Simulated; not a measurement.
Computed with DFT PBE, scalar-relativistic, plane waves, PAW. All cells share a 420 eV cutoff and Γ-centred k meshes spaced at most about 0.3 Å⁻¹ (about 0.25 or finer for metals, 2π included). No spin polarisation in the final relaxations.

Temperature and zero-point effects are left out.

Two forms of SiSn2 were relaxed alike.

A. Space group P-3m1 (No. 164), trigonal, a = 4.423 Å, c = 10.902 Å. Si has 4 Sn at 2.62–2.68 Å; Sn on its first site has 1 Si at 2.62 Å and 3 Sn at 2.79 Å; Sn on its second site is surrounded by 3 Si at 2.68 Å and 1 Sn at 2.89 Å.

B. Space group P-3m1 (No. 164), trigonal, a = 4.425 Å, c = 10.872 Å. Si has 1 Si at 2.37 Å and 3 Sn at 2.69 Å; around Sn on its first site lie 4 Sn at 2.79–2.87 Å; around Sn on its second site lie 3 Si at 2.69 Å and 1 Sn at 2.87 Å.

**Question.** Which placement of the atoms is lower in energy, and by how much?

**Answer.** B is lower, by 27 meV/atom. The two share one framework of sites and differ in which element sits where. A has Si and Sn ordered on diamond sites, space group P-3m1 (No. 164), 30.8 Å³/atom and no gap on its mesh; B has Si and Sn ordered on diamond sites, space group P-3m1 (No. 164), 30.7 Å³/atom and no gap. Counting Si atoms around Sn (those within 1.25 times the shortest such distance or 1.15 times the sum of covalent radii; a plus sign parts nearer from farther groups; the shortest distance is added where it is long for a bond; a slash parts the counts of unlike sites), A has Sn 1/3 and B has Sn 3/3+3 from 4.5 Å. Even the lower one lies +0.11 eV/atom against the reference forms of the elements (uncorrected), so neither is stable at this level. Both come from invented guesses.

The zero gap of P-3m1 at 30.8 Å³/atom, P-3m1 at 30.7 Å³/atom may come from the functional, which often closes small gaps, or the cell may be a true semimetal. Cells relaxed within their symmetry can be saddle points.

Cost: of two of the runs behind this (PBE cell relaxation; inputs of 6 atoms), the shorter took 1.9 min of wall time and the longer 2.4 min, on one thread of Intel Xeon at 2.7 GHz. Launch command: `dft run input.yaml --threads 1 --pin off --max-ram 2560MiB --backend cpu --events-out ev --progress --plain --runs-dir out`. The hosts were shared with other jobs. The program was a development build.
